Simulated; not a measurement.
Method: DFT PBE, scalar-relativistic, plane waves, PAW. Settings: cutoff 420 eV, Γ-centred meshes spaced at most about 0.3 Å⁻¹, and about 0.25 Å⁻¹ or finer for metals (2π included), Gaussian smearing. No spin polarisation.

Each guess is relaxed in cell and atoms at zero pressure, on a coarse mesh first where it starts far from rest and then on a converged one. The steps can't lower the symmetry of the start, but it can rise. Energies are static (0 K, no zero-point motion).

Two unrelaxed guesses for Zr2NbC2:

Guess 1.

Space group I4/mmm (No. 139). a = 3.880 Å, b = 3.880 Å, c = 9.698 Å, α = 90.00°, β = 90.00°, γ = 90.00°
```csv
atom,site,symmetry,x,y,z
Zr,4e,4mm,0.0000,0.0000,0.3730
Nb,2a,4/mmm,0.0000,0.0000,0.0000
C,4d,-4m2,0.0000,0.5000,0.2500
```

Guess 2.

Space group P4/mmm (No. 123). a = 3.812 Å, b = 3.812 Å, c = 5.039 Å, α = 90.00°, β = 90.00°, γ = 90.00°
```
atom  site  symmetry       x       y       z
  Zr    2e      mmm. 0.5000  0.0000  0.5000
  Nb    1a     4/mmm  0.0000  0.0000  0.0000
   C    2h       4mm  0.5000  0.5000  0.7247
```

Problem. Do they relax into the same structure? If not, which is lower?

Solution. No. Guess 1 ends lower, by 57 meV/atom. Guess 1: I4/mmm at 14.6 Å³/atom → I4/mmm at 15.6 Å³/atom; Guess 2: P4/mmm at 14.6 Å³/atom → P4/mmm at 13.8 Å³/atom. Counting C atoms around Nb and Zr (those within 1.25 times the shortest such distance or 1.15 times the sum of covalent radii, 1.27 where that leaves under three; the shortest distance is added where it exceeds 1.18 times the sum of covalent radii), the end of guess 1 has Zr 4, Nb 8 from 3.0 Å and the end of guess 2 has Zr 4, Nb 8. The end of guess 2 holds C–C pairs (shortest 1.43 Å); in the end of guess 1 the shortest C–C distance is 3.01 Å. End of guess 1. Conventional cell: a = 4.262 Å, c = 8.580 Å. Zr has 4 C at 2.23 Å, 1 Nb at 2.80 Å, 1 Zr at 2.98 Å, 4 Zr at 3.28 Å and 4 Nb at 3.36 Å; Nb is surrounded by 2 Zr at 2.80 Å, 8 C at 3.02 Å and 8 Zr at 3.36 Å; C has 4 Zr at 2.23 Å, 4 C at 3.01 Å and 4 Nb at 3.02 Å. End of guess 2. Conventional cell: a = 3.769 Å, c = 4.869 Å. Around Zr lie 4 C at 2.55 Å, 4 Zr at 2.66 Å and 4 Nb at 3.08 Å; around Nb lie 8 C at 2.76 Å and 8 Zr at 3.08 Å; around C lie 1 C at 1.43 Å, 4 Zr at 2.55 Å and 4 Nb at 2.76 Å.

Ends held by symmetry can be saddle points. Neither end is the lowest form computed: that has space group P-3m1 (No. 164) and lies 0.93 eV/atom below the better end. Even the lowest of the cells shown lies +0.28 eV/atom against the elements. Some structure types and database cells were kept out of the candidates from the start, so a known form may be missing.
